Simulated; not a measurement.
Settings compared: Cs2NaTlF6

Input:

```yaml
crystal:
  lattice:
    - [0.0, 4.512196, 4.512196]
    - [4.512196, 0.0, 4.512196]
    - [4.512196, 4.512196, 0.0]
  atoms:
    - { symbol: Cs, position: [0.25, 0.25, 0.25] }
    - { symbol: Cs, position: [0.75, 0.75, 0.75] }
    - { symbol: Tl, position: [0.0, 0.0, 0.0] }
    - { symbol: Na, position: [0.5, 0.5, 0.5] }
    - { symbol: F, position: [0.771, 0.229, 0.229] }
    - { symbol: F, position: [0.229, 0.771, 0.229] }
    - { symbol: F, position: [0.229, 0.771, 0.771] }
    - { symbol: F, position: [0.771, 0.229, 0.771] }
    - { symbol: F, position: [0.229, 0.229, 0.771] }
    - { symbol: F, position: [0.771, 0.771, 0.229] }
  symmetry: { tolerance: 0.0003 }
kpoints:
  mp_grid: { grid: [4, 4, 4], shift: [0, 0, 0] }
magnetization:
  spin_polarized: false
scf:
  occupations: { method: fermi_dirac }
hamiltonian:
  pseudopotentials: { kind: paw }
  xc: pbesol
basis:
  ecutwfc: 420
output:
  forces: true
  stress: true
  eigenvalues: true
```

Launch command:

```bash
dft run input.yaml --threads 1 --pin off --max-ram 2560MiB --backend cpu --events-out ev --progress --plain --runs-dir out
```

Origin of the cell: a known structure type with other elements, at an estimated volume, so it need not be a known compound.

The smearing width isn't typed, so it takes its default of 0.1 eV.

Output of this run (shortened):

```
Pseudopotentials: kind: paw
Pseudopotential: Cs, paw, valence charge 9, recommended cutoff 420 eV (normal), Cs.paw
Pseudopotential: Tl, paw, valence charge 13, recommended cutoff 420 eV (normal), Tl.paw
Pseudopotential: Na, paw, valence charge 9, recommended cutoff 420 eV (normal), Na.paw
Pseudopotential: F, paw, valence charge 7, recommended cutoff 420 eV (normal), F.paw
Functional definition: PBEsol
  exchange = pbesol_x
  correlation = pbesol_c
Crystal: 10 atoms, lattice volume = 183.736 Å³
Basis set: ecut = 420 eV, 3647 PW (Γ), exchange–correlation on 90×90×90 points (8 copies of the dense FFT grid, shifted against one another)
Bands: 51, of which v1, the nominal top of the filled ones, is band 41 counted from 1 (40 counted from 0)
Symmetry: 48 space group operations
Space group: Fm-3m (ITA 225), of the structure as read, at distance tolerance 1.7e-3 Å
k-points: 8 of 64
[… 12 lines left out …]
Initial density: superposition of atomic densities (neutral atoms: chi_scale 0, normalization atom), corrected by the library's trained network
Functional: x = pbesol(κ = 0.804, μ = 0.123457), c = pbesol(β = 0.046)
SCF iter   1: F=—  HF=-28753.112372 eV  Δρ=1.17e-2  dr2=1.61e-1  defer=8
SCF iter   2: F=—  HF=-28753.066670 eV  Δρ=2.62e-3  dr2=5.17e-3  defer=34
SCF iter   3: F=—  HF=-28753.065660 eV  Δρ=7.73e-4  dr2=7.88e-4  defer=10
SCF iter   4: F=—  HF=-28753.065790 eV  Δρ=1.63e-4  dr2=3.52e-5  defer=10
SCF iter   5: F=—  HF=-28753.065834 eV  Δρ=3.32e-5  dr2=1.72e-6  defer=10
SCF iter   6: F=—  HF=-28753.065836 eV  Δρ=8.86e-6  dr2=1.37e-7
SCF iter   7: F=-28753.065837 eV  HF=-28753.065837 eV  Δρ=1.59e-6  dr2=6.89e-9
SCF 1 converged in 7 iterations: F = -28753.065837 eV  dr2 = 6.89e-9
SCF converged after 7 iterations
Free energy (F): -28753.065837 eV
Harris-Foulkes:  -28753.065837 eV  (|F-HF|=7.16e-9)
Internal energy: -28753.065837 eV  (E = F + TS)
E sigma→0 (E₀):  -28753.065837 eV
Fermi energy:    5.396602 eV
--- Per-component energies (eV) ---
  E_band       = -473.529598
  E_kinetic    = 1994.051624
  E_local      = -6947.698803  (includes V_loc(G=0)·N_el)
  E_nonlocal   = 945.037264
  E_hartree    = 2680.363401
  E_xc         = -1083.038636
  E_vxc        = -1051.725321  (∫ρ·V_xc dr)
  E_paw        = -21415.117018  (= ΣΔE_a)
  E_vpaw       = -773.935148  (= ΣTr[D̂ρ^β])
  E_aug_tail   = 0.012232  (compensation charges beyond the density's cutoff)
  E_ewald      = -4927.311837
  E_core_change = 0.635935  (= ΣΔE_core)
  E_smearing   = -0.000000  (= −TS)
  Σ components = -28753.065837   (vs F -28753.065837, Δ=0.00e0)
--- Forces (eV/Å), atoms counted from 1 ---
  atom   1  Cs    -0.000000    -0.000000    -0.000000
  atom   2  Cs    -0.000000    -0.000000     0.000000
  atom   3  Tl    -0.000000     0.000000    -0.000000
[… 2 lines left out …]
  atom   6  F     -0.000000     2.005914     0.000000
  atom   7  F     -2.005914    -0.000000     0.000000
  atom   8  F      0.000000    -2.005914     0.000000
  atom   9  F      0.000000    -0.000000     2.005914
  atom  10  F      0.000000     0.000000    -2.005914
  max |Σ_I F_I| component: 5.42e-19 eV/Å
--- Stress (GPa, compression-positive) ---
        5.247592      -0.000000      -0.000000
        0.000000       5.247592       0.000000
        0.000000       0.000000       5.247592
  P = ⅓ Tr σ = 5.2476 GPa (52.476 kbar)
```

The same input was run again with these changes:

1. `accuracy` default → high; `scf.convergence.dr2_threshold` default → 1.0e-11
2. `hamiltonian.dispersion` default → d3bj
3. `scf.occupations.width` default → 0.001
4. `scf.algorithm` default → density_mixing; `scf.convergence.dr2_threshold` default → 1.0e-11

```
 run        end  SCF iterations  P (GPa)  max force component (eV/Å)  moment (μB)  ΔE(σ→0) (meV/atom)
base  converged               7     5.25                       2.006            –                   0
   1  converged              10     5.25                       2.006            –                0.00
   2  converged               7     3.96                       2.007            –                   –
   3  converged               7     5.25                       2.006            –                0.00
   4  converged              10     5.25                       2.006            –                0.00
```

Energies are compared only where functional, datasets, charge and starting cell are the same.

Caveats of the base run: no spin-orbit coupling, though heavy elements are present.

The base run ran for 5.6 s on 1 thread of Arm Neoverse V1, on a shared host, peak memory 0.46 GiB, from the program's own first density.
